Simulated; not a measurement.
# How far is PAW off for EuS?

```
Eu S
1.0
     0.00000    3.25312    3.25312
     3.25312    0.00000    3.25312
     3.25312    3.25312    0.00000
Eu S
1 1
Direct
  0.00000 0.00000 0.00000
  0.25000 0.25000 0.25000
```

Atoms are numbered in the order listed.

The cell was built from the zincblende type and relaxed in the same program, and has space group F-43m; it needn't be a known or the stable phase.

Semilocal functionals without a Hubbard term describe localised f shells poorly; where the shell is localised, the real material differs.

Other magnetic orders may lie lower; this is the state that the run reached.

Spin–orbit coupling is left out, though it moves levels of the heavy atoms by tenths of an eV or more.

All numbers are computed: DFT, PBE, PAW with the program's default frozen-core files, scalar-relativistic; DFT, PBE, all-electron PAW with datasets made for the crystal, scalar-relativistic; DFT, PBE, all-electron LAPW, scalar-relativistic.

For PAW: a Γ-centred 9×9×9 k mesh, Fermi–Dirac smearing of 0.05 eV, cutoff 420 eV, spin-polarised from start moments Eu1 7 μB. The crystal-made all-electron datasets (AE datasets) take a cutoff of 260 eV at this cell. LAPW targets a basis error of 0.5 meV/atom. The runs share mesh, smearing and spin set-up. Plane-wave (PAW) pressures include the program's estimate of the Pulay term.

Stress and pressure are positive in compression.

Levels count from the top of the valence band.

```
                              quantity     PAW  AE datasets    LAPW
                        pressure (GPa)   -0.02         0.05    0.05
                         band gap (eV)   0.319        0.325   0.326
               moment of the cell (μB)   7.000        7.000   7.000
highest filled spin-up level at X (eV)  -0.052       -0.054  -0.054
  lowest empty spin-up level at X (eV)       ?        0.332   0.332
highest filled spin-up level at W (eV)   0.000        0.000   0.000
  lowest empty spin-up level at W (eV)   0.319        0.325   0.326
highest filled spin-up level at L (eV)  -0.078       -0.079  -0.079
  lowest empty spin-up level at L (eV)   1.961        1.968   1.968
```

Question: What belongs in the row "lowest empty spin-up level at X (eV)", column "PAW"?

Answer: 0.326.

Run times: 3 timed runs behind this (inputs of 2 atoms) needed 44 to 98 s of wall time each, on one thread (processor not recorded). Launch command: `dft run input.yaml --threads 1 --pin off --max-ram 3072MiB --backend cpu --events-out ev --progress --plain --runs-dir out`. The program was a development build.
